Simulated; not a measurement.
Level of theory: DFT PBE, scalar-relativistic, plane waves, PAW. All cells share a 420 eV cutoff and Γ-centred k meshes spaced at most about 0.3 Å⁻¹ (about 0.25 or finer for metals, 2π included). No spin polarisation.

Each guess is relaxed in cell and atoms at zero pressure, on a coarse mesh first where it starts far from rest and then on a converged one. The steps can't lower the symmetry of the start, but it can rise. Energies are static (0 K, no zero-point motion).

Two unrelaxed guesses for Nb2Ag3:

A.

```yaml
crystal:
  lattice:
    - [4.08937, 0.00000, 0.00000]
    - [0.00000, 5.03069, 0.00000]
    - [0.00000, 0.00000, 6.06461]
  atoms:
    - { symbol: Nb, position: [0.50000, 0.50000, 0.50000] }
    - { symbol: Nb, position: [0.50000, 0.00000, 0.50000] }
    - { symbol: Ag, position: [0.00000, 0.00000, 0.50000] }
    - { symbol: Ag, position: [0.50000, 0.00000, 0.00000] }
    - { symbol: Ag, position: [0.00000, 0.00000, 0.00000] }
```

B.

```yaml
crystal:
  lattice:
    - [4.05429, 0.00000, 0.00000]
    - [-2.02714, 3.51112, 0.00000]
    - [0.00000, 0.00000, 6.40878]
  atoms:
    - { symbol: Nb, position: [0.00000, 0.00000, 0.20478] }
    - { symbol: Nb, position: [0.00000, 0.00000, 0.79522] }
    - { symbol: Ag, position: [0.33333, 0.66667, 0.00000] }
    - { symbol: Ag, position: [0.66667, 0.33333, 0.00000] }
    - { symbol: Ag, position: [0.00000, 0.00000, 0.50000] }
```

Question: Where do they end, and which end is lower?

Answer: B ends lower, by 191 meV/atom. A: Pmmm at 25.0 Å³/atom → P4/mmm at 27.6 Å³/atom; B: P6/mmm at 18.2 Å³/atom → P6/mmm at 31.0 Å³/atom. Counting all near atoms (those within 1.25 times the shortest distance at each site; a plus sign parts nearer from farther groups; a slash parts the counts of unlike sites), the end of A has Nb 2/2+4, Ag 4 and the end of B has Nb 1, Ag 2/9. End of A. Conventional cell: a = 5.408 Å, c = 4.717 Å. Nb on its first site has 2 Nb at 2.36 Å; around Nb on its second site lie 2 Nb at 2.36 Å and 4 Ag at 2.70 Å; around Ag on a site of symmetry mmm lie 2 Ag at 2.70 Å and 2 Nb at 2.70 Å; 1 more site not described. End of B. Conventional cell: a = 4.832 Å, c = 7.668 Å. Around Nb lie 1 Nb at 2.12 Å, 1 Ag at 2.77 Å and 6 Ag at 2.98 Å; around Ag on a site of symmetry -6m2 lie 3 Ag at 2.79 Å and 6 Nb at 2.98 Å; around Ag on a site of symmetry 6/mmm lie 2 Nb at 2.77 Å.

Ends held by symmetry can be saddle points. Even the lowest of the cells shown lies +1.13 eV/atom against the elements. Some structure types and database cells were kept out of the candidates from the start, so a known form may be missing.
